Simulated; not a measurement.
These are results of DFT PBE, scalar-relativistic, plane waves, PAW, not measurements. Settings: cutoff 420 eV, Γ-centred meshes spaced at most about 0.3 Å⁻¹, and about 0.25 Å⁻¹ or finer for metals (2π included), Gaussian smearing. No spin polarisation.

These are static total energies at zero pressure.

Two forms of Al2Pt were relaxed alike.

A.

```xyz
6
Lattice="5.0133 0.0000 0.0000 -2.5067 4.3417 0.0000 0.0000 0.0000 4.2366" Properties=species:S:1:pos:R:3 pbc="T T T"
Al    1.7757    0.0000    2.1183
Al   -0.8878    1.5378    2.1183
Al    1.6188    2.8039    2.1183
Al    0.0000    0.0000    0.0000
Pt    0.0000    2.8944    0.0000
Pt    2.5067    1.4472    0.0000
```

B.

```xyz
3
Lattice="-1.7067 1.7067 3.9515 1.7067 -1.7067 3.9515 1.7067 1.7067 -3.9515" Properties=species:S:1:pos:R:3 pbc="T T T"
Al    0.0000    0.0000    5.2347
Al    0.0000    0.0000    2.6683
Pt    0.0000    0.0000    0.0000
```

**Question.** Which is lower in energy, and by how much?

**Answer.** B is lower, by 170 meV/atom. A has Al and Pt ordered on hcp sites, space group P-62m (No. 189), 15.4 Å³/atom and no gap on its mesh; B has space group I4/mmm (No. 139), 15.3 Å³/atom and no gap. Counting all near atoms (those within 1.25 times the shortest distance at each site), A has Al 12, Pt 12 and B has Al 10, Pt 10. Both come from invented guesses. Shaken at random and relaxed again, A falls into a cell with space group Amm2 (No. 38), 80 meV/atom lower, so it is a saddle point or a shallow minimum. The lowest form computed isn't among them: it has the fluorite type, space group Fm-3m (No. 225), 17.5 Å³/atom, is reached from a cell as deposited in COD and lies 172 meV/atom below the best shown.

Spin–orbit coupling, which can matter for Pt, is left out. Cells without such a test can be saddle points. Some structure types and database cells were kept out of the candidates from the start, so a known form may be missing.
